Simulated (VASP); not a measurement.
The system is TmS.

```
Tm S
1.0
     0.00000    2.89907    2.89907
     2.89907    0.00000    2.89907
     2.89907    2.89907    0.00000
Tm S
1 1
Direct
  0.50000 0.50000 0.50000
  0.00000 0.00000 0.00000
```

The cell comes from a database or a generator and needn't be the stable form of this composition.

```yaml
Program: VASP 6.6.1
Task: relaxation of cell and atoms
Functional: PBE
Dispersion: D3(BJ)
Potentials_or_basis: VASP PAW PBE potentials, release 64 (Tm, S)
Cutoff: 600 eV
k_mesh: 6 × 6 × 6
Occupations: fermi-dirac, width 0.05 eV
Spin: collinear spin, ferromagnetic start
Starting_moments: "[2.0, 0.0] μB"
```

At the start: pressure -8.3 GPa; volume 24.37 Å³/atom.

Q: Where does the relaxation end?

A: Over 3 steps the energy falls by 107.8 meV/atom and the volume is 20.72 Å³/atom (-15.0 %); space group Fm-3m (No. 225, to 0.05 Å); moment 1.14 μB per cell.

Step by step:
```
step  energy change (eV)  largest force (eV/Å)  pressure (GPa)  volume (Å³)
   1              0.0000                0.0000           -8.27        48.73
   2             -0.2097                0.0000            2.00        40.38
   3             -0.2155                0.0000           -0.07        41.44
```

Final structure:
```
CELL_PARAMETERS angstrom
0.00000 2.74659 2.74659
2.74659 0.00000 2.74659
2.74659 2.74659 0.00000
ATOMIC_POSITIONS crystal
Tm 0.50000 0.50000 0.50000
S 0.00000 0.00000 0.00000
```

Caveat: the magnetic or orbital state may not be the lowest; without U or exact exchange the f levels are misplaced, which can close gaps and shift moments and volumes; pairwise dispersion overbinds metals, which lowers pressure and volume.

Cost: the PBE+D3(BJ) cell relaxation behind this (2 atoms in its input) took 6.6 min of wall time on one MPI rank of Intel Xeon Platinum 8375C (Ice Lake). Launch command: `mpirun -np 1 vasp_std > vasp.out`. The host was shared with other jobs, which can slow a run.
